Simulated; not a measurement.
MgO as a honeycomb monolayer, relaxed with r2SCAN: 8 runs, each a construction of maximally localised Wannier functions. The sheet's in-plane cell has a = 3.273 Å, b = 3.273 Å (γ = 120.0°), and its outermost atoms lie 0.00 Å apart along the normal. Mg is surrounded by 3 O at 1.89 Å; O is surrounded by 3 Mg at 1.89 Å. All values are calculated for a non-magnetic cell, which may be hypothetical.

```
Mg O
1.0
     3.27291    0.00000    0.00000
    -1.63646    2.83442    0.00000
     0.00000    0.00000   24.60000
Mg O
1 1
Direct
  0.33333 0.66667 0.33333
  0.66667 0.33333 0.33333
```
Periodic in the plane only; c spans the vacuum.

Windows count from the top of the filled bands; a dash means that no such window was set (without an outer window there is no disentanglement). Rows marked drawn have settings drawn at random (some not listed).

| functional | SCF mesh | trial orbitals | functions | mesh | window (eV) | frozen (eV) | settings | Ω total (Å²) | Ω invariant (Å²) | largest spread (Å²) | least projectability | interpolation miss of the model's filled bands (eV, to the nearest computed level) |
| --- | --- | --- | --- | --- | --- | --- | --- | --- | --- | --- | --- | --- |
| PBE | 9×9×1 | O s, O p | 4 | 6×6×1 | – | – | chosen | 2.91 | 2.44 | 0.81 | 0.92 | 0.005 |
| PBE | 9×9×1 | O s, O p | 4 | 12×12×1 | – | – | chosen | 2.96 | 2.48 | 0.82 | 0.92 | 0.000 |
| PBE | 9×9×1 | O p | 3 | 6×6×1 | – | – | chosen | 2.84 | 2.82 | 1.01 | 0.92 | 0.005 |
| r2SCAN | 9×9×1 | O s, O p | 4 | 6×6×1 | – | – | chosen | 2.83 | 2.36 | 0.79 | 0.93 | 0.004 |
| r2SCAN | 9×9×1 | O p | 3 | 6×6×1 | – | – | chosen | 2.76 | 2.75 | 0.99 | 0.93 | 0.004 |
| PBE+SOC | 9×9×1 | O s, O p | 8 | 6×6×1 | – | – | chosen | 5.82 | 4.87 | 0.81 | 0.92 | – |
| PBE+SOC | 9×9×1 | O p | 6 | 6×6×1 | – | – | chosen | 5.69 | 5.65 | 1.01 | 0.92 | – |
| PBE | 9×9×1 | O p | 3 | 6×6×1 | -21.4 to +19.8 | – | drawn | 1.73 | 1.73 | 0.58 | 0.95 | 0.556 |

For O s, O p with PBE the spread goes 2.91 Å² (6×6×1), 2.96 Å² (12×12×1): finite differences on a coarse mesh understate it.

Only the levels marked +SOC include spin-orbit coupling.

Run times: 8 timed runs behind this (inputs of 2 atoms) took 2.5 to 12 s of wall time each (median 5.7 s), on 4 threads of Arm Neoverse V2. Launch command: `dft run input.yaml --threads 4 --pin off --max-ram 5529MiB --backend cpu --events-out ev --progress --plain --runs-dir out`. The hosts were shared, so the times are rough. The program was a development build.
